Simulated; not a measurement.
**What DFT gives for NaCuN₂**

```
N Na Cu
1.0
     0.00000    2.85769    0.00000
     2.81272   -1.42884    0.00000
    -0.56929    1.42884   -5.31094
N Na Cu
2 1 1
Direct
  0.27800 0.76100 0.20500
  0.72200 0.23900 0.79500
  0.50000 0.50000 0.50000
  0.00000 0.00000 0.00000
```

Method: PBEsol, spin-orbit coupling; PAW, plane waves to 420 eV, 7×7×7 Γ-centred mesh, fermi-dirac occupations (width 0.0516 eV), atoms fixed.

No atom carries over 0.3 μB, and the net moment is 0.25 μB a cell; the state need not be the lowest.

Q: What is the formation energy?

A: 0.89 eV an atom against the elements' usual phases (free molecules for gases, crystals otherwise, with no correction for O₂ or N₂), so at this geometry it isn't bound against them. Relaxing would lower it.

Q: Is there a gap?

A: It is a metal, with about 2.4 states/eV a cell as the mean within 0.25 eV of the Fermi level, mostly N p (84 %) and Cu d (12 %).

Q: How is the charge shared?

A: Bader charges in e: Na +0.82, Cu +1.02, N -0.92. In the mean Cu gives up most and N takes most.

Q: Where is the largest force?

A: The largest is on N1 (and as large on other atoms): 1.82 eV/Å, components (-0.04, 0.00, 1.82). It makes 57° with the line to a nearest neighbour, Cu4 at 1.96 Å.

Q: Is the cell too large or too small?

A: The pressure is -6.7 GPa (compression positive), so with the atoms held at these fractions the cell would first shrink; the forces are large, so a full relaxation may end otherwise. The principal stresses -14.9, -4.1, -1.1 GPa differ, so its shape would change too.

Origin: a known structure type with other elements, at an estimated volume, so it need not be a known compound. Caveats: the k mesh is coarse if the cell is a metal; atoms or cell far from equilibrium; the SCF threshold is loose for a stress.

Timing: the run behind this (4 atoms in its input) took 2.3 min (wall time) on 2 threads (processor not recorded). The program was a development build.
